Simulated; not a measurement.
All numbers below come from DFT PBE, scalar-relativistic, plane waves, PAW. All cells share a 420 eV cutoff and Γ-centred k meshes spaced at most about 0.3 Å⁻¹ (about 0.25 or finer for metals, 2π included). No spin polarisation.

All energies are static (0 K, no zero-point motion).

Two relaxed structures of TiAl₂N₃:

A.

```cif
data_structure
_symmetry_space_group_name_H-M 'I4/mmm'
_symmetry_Int_Tables_number 139
_cell_length_a 2.9153
_cell_length_b 2.9153
_cell_length_c 12.6165
_cell_angle_alpha 90.000
_cell_angle_beta 90.000
_cell_angle_gamma 90.000
_cell_volume 107.23
loop_
_atom_site_label
_atom_site_type_symbol
_atom_site_symmetry_multiplicity
_atom_site_Wyckoff_symbol
_atom_site_fract_x
_atom_site_fract_y
_atom_site_fract_z
_atom_site_occupancy
Ti1 Ti 2 a 0.00000 0.00000 0.00000 1
Al1 Al 4 e 0.50000 0.50000 0.16872 1
N1 N 2 b 0.50000 0.50000 0.00000 1
N2 N 4 e 0.50000 0.50000 0.32881 1
```

B.

```cif
data_structure
_symmetry_space_group_name_H-M 'P-3m1'
_symmetry_Int_Tables_number 164
_cell_length_a 2.9059
_cell_length_b 2.9059
_cell_length_c 7.2662
_cell_angle_alpha 90.000
_cell_angle_beta 90.000
_cell_angle_gamma 120.000
_cell_volume 53.14
loop_
_atom_site_label
_atom_site_type_symbol
_atom_site_symmetry_multiplicity
_atom_site_Wyckoff_symbol
_atom_site_fract_x
_atom_site_fract_y
_atom_site_fract_z
_atom_site_occupancy
Ti1 Ti 1 b 0.00000 0.00000 0.50000 1
Al1 Al 2 d 0.66667 0.33333 0.83784 1
N1 N 2 d 0.33333 0.66667 0.68133 1
N2 N 1 a 0.00000 0.00000 0.00000 1
```

Problem. Which arrangement of the elements on these sites is preferred, and by what margin?

Solution. B is lower, by 42 meV/atom. The two share one framework of sites and differ in which element sits where. A has Ti and Al ordered on rock salt sites, space group I4/mmm (No. 139), 8.9 Å³/atom and no gap on its mesh; B has Ti and Al ordered on rock salt sites, space group P-3m1 (No. 164), 8.9 Å³/atom and no gap. Counting N atoms around Al and Ti (those within 1.25 times the shortest such distance or 1.15 times the sum of covalent radii), A and B both have Ti 6, Al 6. In A, Ti is surrounded by 6 N at 2.06–2.16 Å, 4 Ti at 2.92 Å and 8 Al at 2.96 Å; around Al lie 6 N at 2.02–2.13 Å, 8 Al at 2.91–2.92 Å and 4 Ti at 2.96 Å; N on a site of symmetry 4/mmm has 4 Ti at 2.06 Å and 2 Al at 2.13 Å; 1 more site not described. In B, Ti is surrounded by 6 N at 2.13 Å, 6 Ti at 2.91 Å and 6 Al at 2.97 Å; Al is surrounded by 6 N at 2.03–2.05 Å, 9 Al at 2.89–2.91 Å and 3 Ti at 2.97 Å; around N on a site of symmetry 3m lie 3 Al at 2.03 Å and 3 Ti at 2.13 Å; 1 more site not described. Both come from invented guesses.

Cells relaxed within their symmetry can be saddle points.
